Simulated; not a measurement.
**LuSe (rocksalt): response to moved atoms and strain**

Aim: move atoms of LuSe (rocksalt) or strain its cell, and read the forces, the stress and the rise in energy.

Program: an electronic-structure code. Level of theory: DFT r²SCAN, scalar-relativistic, plane waves, PAW. These are calculated values, not measurements.

1 further run of the same task is left out (set aside as unsound or not needed).

## 1. The starting structure

The structure is cubic, space group Fm-3m (No. 225). The conventional cell has a = 5.606 Å, b = 5.606 Å, c = 5.606 Å, α = 90.00°, β = 90.00°, γ = 90.00°. Lu (site symmetry m-3m) has 6 Se at 2.80 Å as nearest neighbours. Se (site symmetry m-3m) is surrounded by 6 Lu at 2.80 Å.

Coordinates:

```cif
data_structure
_symmetry_space_group_name_H-M 'Fm-3m'
_symmetry_Int_Tables_number 225
_cell_length_a 5.6060
_cell_length_b 5.6060
_cell_length_c 5.6060
_cell_angle_alpha 90.000
_cell_angle_beta 90.000
_cell_angle_gamma 90.000
_cell_volume 176.18
loop_
_atom_site_label
_atom_site_type_symbol
_atom_site_symmetry_multiplicity
_atom_site_Wyckoff_symbol
_atom_site_fract_x
_atom_site_fract_y
_atom_site_fract_z
_atom_site_occupancy
Lu1 Lu 4 b 0.50000 0.00000 0.00000 1
Se1 Se 4 a 0.00000 0.00000 0.00000 1
```

An earlier run at r²SCAN left this cell at 22.023 Å³/atom and 0.00 GPa (10×10×10 mesh).

The changes: atom 2 (Se) moved 0.02 Å along z; strain e2 = -0.01, atoms carried along; all atoms moved at random (σ = 0.1 Å), cell strained at random (1 %).

## 2. Atom 2 (Se) moved 0.02 Å along z

File input.yaml:

```yaml
crystal:
  lattice:
    - [0.0, 2.8030145739, 2.8030145739]
    - [2.8030145739, 0.0, 2.8030145739]
    - [2.8030145739, 2.8030145739, 0.0]
  atoms:
    - { symbol: Lu, position: [0.5, 0.5, 0.5] }
    - { symbol: Se, position: [0.0035675876, 0.0035675876, -0.0035675876] }
basis:
  ecutwfc: 500
  ecutrho_ratio: 4
kpoints:
  mp_grid: { grid: [10, 10, 10] }
hamiltonian:
  xc: r2scan
scf:
  occupations: { method: gaussian, width: 0.05 }
output:
  forces: true
  stress: true
  eigenvalues: true
  write_density: true
  write_potential: true
  elf: true
  volumetric_format: npy
```

Run with:

```bash
> dft run input.yaml --threads 2 --pin off --max-ram 3072MiB --backend cpu --events-out ev --progress --plain --runs-dir out
```

Log:

```text
Warning: RAYON_NUM_THREADS=2 ignored (pool sized by the plan → 2); use --threads N
Engine: dft, x86_64-unknown-linux-gnu
Pseudopotentials: kind: paw
Pseudopotential: Lu, paw, valence charge 25, recommended cutoff 500 eV (meta_gga), Lu.paw
Pseudopotential: Se, paw, valence charge 16, recommended cutoff 500 eV (meta_gga), Se.paw
Functional definition: r2SCAN
  parameter k0 = 0.174
  parameter k1 = 0.065
  parameter a1 = 4.9479
  exchange = r2scan_x(k0 = k0, k1 = k1, a1 = a1)
  correlation = r2scan_c
Crystal: 2 atoms, lattice volume = 44.046 Å³
Basis set: ecut = 500 eV, 1139 PW (Γ), exchange–correlation on 120×120×120 points (64 copies of the dense FFT grid, shifted against one another)
Bands: 25, of which v1, the nominal top of the filled ones, is band 21 counted from 1 (20 counted from 0)
Symmetry: 8 space group operations
Space group: I4mm (ITA 107), of the structure as read, at distance tolerance 3.5e-5 Å
k-points: 102 of 1000 (time reversal used)
Non-local potential: Lu, projectors of the file, l = 0: 3, l = 1: 2, l = 2: 2, l = 3: 3
Non-local potential: Se, projectors of the file, l = 0: 2, l = 1: 2, l = 2: 3, l = 3: 1
PAW form: soft (Blöchl's): semilocal exchange-correlation on the pseudo side does not see the compensation charge
PAW frozen core: Lu, regenerated for the run's functional (the file was generated under x = pbe(κ = 0.804, μ = 0.2195149727645171), c = pbe(β = 0.06672455060314922))
PAW frozen core: Se, regenerated for the run's functional (the file was generated under x = pbe(κ = 0.804, μ = 0.2195149727645171), c = pbe(β = 0.06672455060314922))
PAW one-centre angular grid: Lu, 974 points (default); XC on 160 Gauss nodes
PAW one-centre angular grid: Se, 590 points (default); XC on 160 Gauss nodes
Initial density: superposition of atomic densities (neutral atoms: chi_scale 0, normalization atom), corrected by the library's trained network
Initial wavefunctions: pseudopotential atomic-orbital guess
Functional: x = r2scan, c = r2scan; τ floored in thin density (d = 2e-4 eV/Å³)
SCF iter   1: F=—  HF=-20225.340379 eV  |F-HF|=—  |Δ(HF+E_count)|=         —  Δρ=8.15e-3  dr2=2.33e-2  dr2_τ=1.88e-2  ethr=1.77e-3  ⟨swp⟩=5.1  Hψ=12071  notcnv=0
preconditioner: auto → Kerker (q_TF=auto, 2.696 Å⁻¹)  [metal: Δε(μ)=0.037 eV  Ē_g=14.328 eV  σ=0.050 eV  W_gap=0.38  n_scr=14 (ndim 8)  ℏωp=30.1 eV  f_vac=0.000  D(μ)=0.83/eV (n_scr^D=0)]
SCF iter   2: F=—  HF=-20225.368496 eV  |F-HF|=—  |Δ(HF+E_count)|=   2.81e-2  Δρ=6.03e-3  dr2=1.16e-2  dr2_τ=2.70e-3  ethr=5.68e-5  ⟨swp⟩=3.1  Hψ=8394  notcnv=0  defer=35
SCF iter   3: F=—  HF=-20225.359143 eV  |F-HF|=—  |Δ(HF+E_count)|=   9.35e-3  Δρ=3.47e-3  dr2=5.24e-3  dr2_τ=1.41e-4  ethr=2.83e-5  ⟨swp⟩=3.1  Hψ=6288  notcnv=0  defer=35
SCF iter   4: F=—  HF=-20225.359475 eV  |F-HF|=—  |Δ(HF+E_count)|=   3.33e-4  Δρ=6.86e-4  dr2=2.15e-4  dr2_τ=1.30e-5  ethr=1.28e-5  ⟨swp⟩=2.0  Hψ=5670  notcnv=0  defer=35
SCF iter   5: F=—  HF=-20225.359508 eV  |F-HF|=—  |Δ(HF+E_count)|=   3.24e-5  Δρ=4.53e-4  dr2=3.91e-5  dr2_τ=3.07e-6  ethr=5.25e-7  ⟨swp⟩=2.0  Hψ=4613  notcnv=0  defer=35
SCF iter   6: F=—  HF=-20225.359540 eV  |F-HF|=—  |Δ(HF+E_count)|=   3.25e-5  Δρ=1.45e-4  dr2=1.38e-5  dr2_τ=2.64e-7  ethr=9.53e-8  ⟨swp⟩=2.0  Hψ=4626  notcnv=0  defer=35
SCF iter   7: F=—  HF=-20225.359553 eV  |F-HF|=—  |Δ(HF+E_count)|=   1.29e-5  Δρ=4.34e-5  dr2=1.09e-6  dr2_τ=3.24e-8  ethr=3.37e-8  ⟨swp⟩=2.1  Hψ=4313  notcnv=0  defer=35
SCF iter   8: F=—  HF=-20225.359554 eV  |F-HF|=—  |Δ(HF+E_count)|=   1.40e-6  Δρ=1.64e-5  dr2=1.70e-7  dr2_τ=6.11e-9  ethr=2.66e-9  ⟨swp⟩=2.4  Hψ=4754  notcnv=0  defer=35
SCF iter   9: F=-20225.359555 eV  HF=-20225.359555 eV  |F-HF|=6.50e-9  |Δ(HF+E_count)|=   1.16e-7  Δρ=4.22e-6  dr2=1.07e-8  dr2_τ=3.85e-10  ethr=2.44e-10  ⟨swp⟩=14.0  Hψ=27191  notcnv=0
SCF 1 converged in 9 iterations: F = -20225.359555 eV  dr2 = 1.07e-8
  Residual-converged pass: ⟨swp⟩=1.0  Hψ=2961  notcnv=0  max |occ|·‖R‖ = 7.1e-9 eV (tolerance 1.0e-8 eV)  dr2=1.07e-8  dr2_τ=3.85e-10  dr2_onsite=3.85e-9  max |Δocc| = 1.6e-12
SCF converged after 9 iterations
Free energy (F): -20225.359555 eV
Harris-Foulkes:  -20225.359555 eV  (|F-HF|=6.50e-9)
Internal energy: -20225.358498 eV  (E = F + TS)
E sigma→0 (E₀):  -20225.359026 eV
Entropy (-TS):   -0.001057 eV (-0.528 meV/atom)
Fermi energy:    16.210573 eV
--- Per-component energies (eV) ---
  E_band       = -295.960056
  E_kinetic    = 542.862124
  E_local      = -8617.423175  (includes V_loc(G=0)·N_el)
  E_nonlocal   = -26.053647
  E_hartree    = 3807.286450
  E_xc         = -315.497747
  E_vxc        = -401.300003  (∫ρ·V_xc dr)
  E_paw        = -9308.293807  (= ΣΔE_a)
  E_vpaw       = 570.411024  (= ΣTr[D̂ρ^β])
  E_aug_tail   = -0.000201  (compensation charges beyond the density's cutoff)
  E_vtau       = 20.976017  (kinetic-family band-sum trace: ∫τ·v_τ [+ j·A + Jᵃ·Aᵃ] dr)
  E_ewald      = -6307.151247
  E_core_change = -1.087247  (= ΣΔE_core)
  E_smearing   = -0.001057  (= −TS)
  E_closure    = 0.000000  (closes the sum)
  Σ components = -20225.359555   (vs F -20225.359555, Δ=0.00e0)
--- Forces (eV/Å), atoms counted from 1 ---
  atom   1  Lu     0.00000000     0.00000000     0.13541687
  atom   2  Se     0.00000000    -0.00000000    -0.13541667
  max |Σ_I F_I| component: 2.03e-7 eV/Å
--- Stress (GPa, compression-positive) ---
       -0.010381       0.000000       0.000000
        0.000000      -0.010381       0.000000
        0.000000       0.000000       0.062348
  P = ⅓ Tr σ = 0.0139 GPa (0.139 kbar)
--- Band table (eV; the first three rows and the last of 102) ---
  k-point 0: bands = ["-43.1758", "-34.3229", "-34.3229", "-34.3104", "-34.3103", "-34.3103", "-13.2144", "-13.2139", "-13.2139", "-0.5643", "9.5140", "9.5142", "9.5142", "9.6595", "9.6986", "9.6986", "9.6986", "12.6910", "12.6916", "12.6916", "15.9271", "15.9291", "15.9291", "16.7311", "16.8476"]
  k-point 1: bands = ["-43.1754", "-34.3229", "-34.3229", "-34.3103", "-34.3103", "-34.3103", "-13.2318", "-13.2153", "-13.2150", "-0.4608", "9.4932", "9.5212", "9.5213", "9.6616", "9.6947", "9.6947", "9.6987", "11.9599", "12.3630", "12.3640", "16.0425", "16.1439", "16.1442", "17.3405", "17.3406"]
  k-point 2: bands = ["-43.1742", "-34.3229", "-34.3229", "-34.3103", "-34.3102", "-34.3102", "-13.2775", "-13.2183", "-13.2180", "-0.1764", "9.3934", "9.5439", "9.5439", "9.6670", "9.6851", "9.6851", "9.6992", "10.7076", "11.7137", "11.7142", "16.1979", "16.6777", "16.6778", "18.5591", "18.5595"]
  k-point 101: bands = ["-43.1697", "-34.3226", "-34.3223", "-34.3105", "-34.3098", "-34.3098", "-13.3519", "-13.2697", "-13.2697", "0.3431", "9.4898", "9.5332", "9.5332", "9.6652", "9.6747", "9.6747", "9.6791", "9.6961", "11.5661", "11.5661", "13.7560", "17.5241", "18.1263", "19.9379", "19.9379"]
```

Wall time 15 s (2 threads of AMD EPYC 7R43 (Zen 3), shared host); peak memory 0.61 GiB.

In short: volume 22.023 Å³/atom, pressure 0.01 GPa, a metal on this mesh.

Forces on the atoms, as numbers:

| atom | x (eV/Å) | y (eV/Å) | z (eV/Å) |
| --- | --- | --- | --- |
| Lu1 | 0.000 | 0.000 | 0.135 |
| Se2 | 0.000 | 0.000 | -0.135 |

Axes a, b and c in the maps are those of this run's conventional cell (a, b, c = 3.964, 3.964, 5.606 Å).

Density in a lattice plane of the grid's cell (edges 3.96 and 5.61 Å, at 0.000 of the third edge), which holds Lu and Se.

Values in e/Å³, 12 rows by 8 columns:
```
 9.83  2.37  0.46  0.15  0.08  0.15  0.46  2.38
 0.80  0.54  0.23  0.10  0.06  0.10  0.23  0.54
 0.28  0.22  0.12  0.07  0.05  0.07  0.12  0.22
 1.04  0.50  0.13  0.07  0.06  0.07  0.13  0.49
14.57  4.63  0.34  0.10  0.08  0.10  0.34  4.65
47.34 12.85  0.60  0.11  0.09  0.11  0.60 12.85
14.58  4.65  0.34  0.10  0.08  0.10  0.34  4.63
 1.04  0.49  0.13  0.07  0.06  0.07  0.13  0.49
 0.26  0.20  0.11  0.07  0.05  0.07  0.11  0.20
 0.70  0.49  0.22  0.10  0.06  0.10  0.22  0.49
 7.66  2.02  0.44  0.15  0.08  0.15  0.44  2.00
45.16  7.39  0.60  0.18  0.09  0.18  0.60  7.39
```
Columns run along the first of these edges and rows up along the second, over one cell in 8 and 12 even steps from the bottom left corner. Atoms in the plane (fractional): Lu at (0.00, 0.50), Se at (0.00, 1.00).

ELF in the same plane.

Values, 12 rows by 8 columns:
```
0.47 0.71 0.76 0.44 0.14 0.44 0.76 0.71
0.79 0.76 0.64 0.29 0.12 0.29 0.64 0.76
0.28 0.28 0.24 0.14 0.11 0.14 0.24 0.28
0.39 0.24 0.07 0.10 0.12 0.10 0.07 0.24
0.86 0.78 0.20 0.09 0.15 0.09 0.20 0.78
0.78 0.86 0.35 0.08 0.15 0.08 0.35 0.86
0.86 0.78 0.20 0.08 0.14 0.08 0.20 0.78
0.40 0.24 0.07 0.09 0.12 0.09 0.07 0.24
0.23 0.24 0.21 0.13 0.11 0.13 0.21 0.24
0.78 0.76 0.62 0.28 0.12 0.28 0.62 0.76
0.53 0.73 0.76 0.43 0.15 0.43 0.76 0.73
0.08 0.53 0.78 0.49 0.15 0.49 0.78 0.53
```
Columns run along the first of these edges and rows up along the second, over one cell in 8 and 12 even steps from the bottom left corner. Atoms in the plane (fractional): Lu at (0.00, 0.50), Se at (0.00, 1.00).

Both are smooth fields of the valence electrons: close to the nuclei they are not physical.

Outside the cores ELF peaks at 0.80 in the shell around Se, 0.8 Å from Se.

## 3. Strain e2 = -0.01, atoms carried along

File input.yaml:

```yaml
crystal:
  lattice:
    - [0.0, 2.7749844282, 2.8030145739]
    - [2.8030145739, 0.0, 2.8030145739]
    - [2.8030145739, 2.7749844282, 0.0]
  atoms:
    - { symbol: Lu, position: [0.5, 0.5, 0.5] }
    - { symbol: Se, position: [0.0, 0.0, 0.0] }
basis:
  ecutwfc: 500
  ecutrho_ratio: 4
kpoints:
  mp_grid: { grid: [10, 10, 10] }
hamiltonian:
  xc: r2scan
scf:
  occupations: { method: gaussian, width: 0.05 }
output:
  forces: true
  stress: true
  eigenvalues: true
```

Run with:

```bash
> dft run input.yaml --threads 2 --pin off --max-ram 3072MiB --backend cpu --events-out ev --progress --plain --runs-dir out
```

Log, shortened:

```text
Warning: RAYON_NUM_THREADS=2 ignored (pool sized by the plan → 2); use --threads N
[...]
[... 4 set-up lines as earlier in the session ...]
[...]
Crystal: 2 atoms, lattice volume = 43.605 Å³
Basis set: ecut = 500 eV, 1099 PW (Γ), exchange–correlation on 120×120×120 points (64 copies of the dense FFT grid, shifted against one another)
Bands: 25, of which v1, the nominal top of the filled ones, is band 21 counted from 1 (20 counted from 0)
Symmetry: 16 space group operations
Space group: I4/mmm (ITA 139), of the structure as read, at distance tolerance 3.5e-5 Å
k-points: 102 of 1000
[...]
SCF iter   1: F=—  HF=-20225.337067 eV  |F-HF|=—  |Δ(HF+E_count)|=         —  Δρ=8.22e-3  dr2=2.34e-2  dr2_τ=1.96e-2  ethr=1.77e-3  ⟨swp⟩=5.2  Hψ=12039  notcnv=0
[...]
SCF iter   9: F=-20225.357726 eV  HF=-20225.357726 eV  |F-HF|=1.19e-8  |Δ(HF+E_count)|=   1.72e-7  Δρ=4.89e-6  dr2=1.25e-8  dr2_τ=3.23e-10  ethr=2.44e-10  ⟨swp⟩=9.3  Hψ=15467  notcnv=0
[...]
SCF converged after 9 iterations
Free energy (F): -20225.357726 eV
[...]
E sigma→0 (E₀):  -20225.357202 eV
Entropy (-TS):   -0.001046 eV (-0.523 meV/atom)
Fermi energy:    16.376924 eV
[...]
--- Forces (eV/Å), atoms counted from 1 ---
  atom   1  Lu     0.00000000    -0.00000000    -0.00000000
  atom   2  Se    -0.00000000     0.00000000     0.00000000
[...]
--- Stress (GPa, compression-positive) ---
        0.266612       0.000000       0.000000
       -0.000000       2.380677       0.000000
        0.000000       0.000000       0.266612
  P = ⅓ Tr σ = 0.9713 GPa (9.713 kbar)
--- Band table (eV; the first three rows and the last of 102) ---
[... band rows left out ...]
[...]
```

Run time: 7 s. Hardware: 2 threads of AMD EPYC 7R43 (Zen 3), shared host; peak memory 0.59 GiB.

Read off: volume 21.803 Å³/atom, pressure 0.97 GPa, no gap.

## 4. All atoms moved at random (σ = 0.1 Å), cell strained at random (1 %)

File input.yaml:

```yaml
crystal:
  lattice:
    - [0.0143301677, 2.7810512731, 2.7866091051]
    - [2.7659065612, 0.0150320411, 2.7859072317]
    - [2.8034160714, 2.8178589098, -0.022477469]
  atoms:
    - { symbol: Lu, position: [0.5042655093, 0.5154835859, 0.5174415232] }
    - { symbol: Se, position: [-0.0042655093, -0.0154835859, -0.0174415232] }
basis:
  ecutwfc: 500
  ecutrho_ratio: 4
kpoints:
  mp_grid: { grid: [10, 10, 10] }
hamiltonian:
  xc: r2scan
scf:
  occupations: { method: gaussian, width: 0.05 }
output:
  forces: true
  stress: true
  eigenvalues: true
```

Run with:

```bash
> dft run input.yaml --threads 2 --pin off --max-ram 3072MiB --backend cpu --events-out ev --progress --plain --runs-dir out
```

Log, shortened:

```text
Warning: RAYON_NUM_THREADS=2 ignored (pool sized by the plan → 2); use --threads N
[...]
[... 4 set-up lines as earlier in the session ...]
[...]
Crystal: 2 atoms, lattice volume = 43.382 Å³
Basis set: ecut = 500 eV, 1089 PW (Γ), exchange–correlation on 120×120×120 points (64 copies of the dense FFT grid, shifted against one another)
Bands: 25, of which v1, the nominal top of the filled ones, is band 21 counted from 1 (20 counted from 0)
Symmetry: 1 space group operations
Space group: P1 (ITA 1), of the structure as read, at distance tolerance 3.5e-5 Å
k-points: 504 of 1000 (time reversal used)
[...]
SCF iter   1: F=—  HF=-20225.108952 eV  |F-HF|=—  |Δ(HF+E_count)|=         —  Δρ=8.48e-3  dr2=2.47e-2  dr2_τ=2.29e-2  ethr=1.77e-3  ⟨swp⟩=5.1  Hψ=62190  notcnv=0
[...]
SCF iter  10: F=-20225.129594 eV  HF=-20225.129594 eV  |F-HF|=3.12e-9  |Δ(HF+E_count)|=  4.15e-10  Δρ=2.60e-6  dr2=3.62e-9  dr2_τ=2.17e-10  ethr=5.92e-11  ⟨swp⟩=6.0  Hψ=57178  notcnv=0
[...]
SCF converged after 10 iterations
Free energy (F): -20225.129594 eV
[...]
E sigma→0 (E₀):  -20225.128902 eV
Entropy (-TS):   -0.001383 eV (-0.692 meV/atom)
Fermi energy:    16.395952 eV
[...]
--- Forces (eV/Å), atoms counted from 1 ---
  atom   1  Lu    -1.46920841    -0.86111308    -0.72086413
  atom   2  Se     1.46917373     0.86109078     0.72084465
[...]
--- Stress (GPa, compression-positive) ---
        7.313827      -0.909250      -0.711580
       -0.909250       2.976259      -0.429906
       -0.711580      -0.429906       2.026623
  P = ⅓ Tr σ = 4.1056 GPa (41.056 kbar)
--- Band table (eV; the first three rows and the last of 504) ---
[... band rows left out ...]
[...]
```

Wall time 64 s (2 threads of AMD EPYC 7R43 (Zen 3), shared host); peak memory 1 GiB.

Result: volume 21.691 Å³/atom, pressure 4.11 GPa, no gap.

Forces on the atoms, as numbers:

```csv
atom,x (eV/Å),y (eV/Å),z (eV/Å)
Lu1,-1.469,-0.861,-0.721
Se2,1.469,0.861,0.721
```

## 5. The distortions side by side

| change | change of free energy (meV/atom) | largest force (eV/Å) | largest change of stress (GPa) |
| --- | --- | --- | --- |
| atom 2 (Se) moved 0.02 Å along z | 0.68 | 0.135 | 0.06 |
| strain e2 = -0.01, atoms carried along | 1.59 | 0.000 | 2.38 |
| all atoms moved at random (σ = 0.1 Å), cell strained at random (1 %) | 115.66 | 1.849 | 7.31 |

Moving atom 2 by 0.02 Å meets a restoring force of 0.135 eV/Å along the move, a force constant of about 6.8 eV/Å². The strain e2 = -0.01 changes that stress component by +2.38 GPa (compression positive), a ratio of 238 GPa; that is a secant over a finite strain with the atoms carried along, not the elastic constant. No change lowers the energy by more than 0.5 meV/atom; other distortions weren't tried. Spin polarisation wasn't allowed in this run. Spin–orbit coupling is left out, though the cell holds Lu; it splits the 4f levels.
